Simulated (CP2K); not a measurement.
Runs of CP2K 2026.2 on TaN. Symmetry: F-43m, No. 216, cubic system. The conventional cell has a = 4.982 Å, b = 4.982 Å, c = 4.982 Å, α = 90.00°, β = 90.00°, γ = 90.00°. Ta (site symmetry -43m) has 4 N at 2.16 Å as nearest neighbours. N (site symmetry -43m) is surrounded by 4 Ta at 2.16 Å. The cell comes from a database or a generator and needn't be the stable form of this composition.

```tsv
task	level	points a segment of the path (NPOINTS)	bands added on the path	gap on the mesh (eV)	pressure (GPa)
single point	PBE	-	-	none	(a)
single point	OLYP	-	-	none	-29.7
single point	BLYP	-	-	none	-21.0
band structure	TASK	6	4	none	-26.0
```

Alike in all rows: potentials or basis POTENTIAL_UZH Ta GTH-PBE-q13, N GTH-PBE-q5; TZVP-MOLOPT-PBE-GTH basis; no spin polarisation; cell as given; k mesh 9 × 9 × 9; smearing fermi-dirac 0.05 eV.

Question: Estimate the missing entries.

Answer: (a) -27.3.

Caveats: the basis of atomic orbitals isn't converged, which shifts pressures, moduli and gaps; the potentials were made for another functional, which shifts forces and pressure (some runs); the pressure on the cell as given is tens of GPa (some runs).

A k mesh can miss the band edges, and the runs leave out spin-orbit coupling on Ta.

A gap of «none» marks a metal or a gap under the smearing width.

Not every run made on this cell is shown here.

Wall times with 2 atoms in the input: PBE single point, 81 s; OLYP single point, 88 s; BLYP single point, 92 s; TASK band structure, 3.4 min. They ran on one thread of Arm Neoverse V1. Launch command of the longest: `OMP_NUM_THREADS=1 cp2k.psmp -i tan_bands.inp -o tan_bands.out`. The times give a sense of scale, and aren't a controlled comparison. The hosts were shared, so the times are rough.
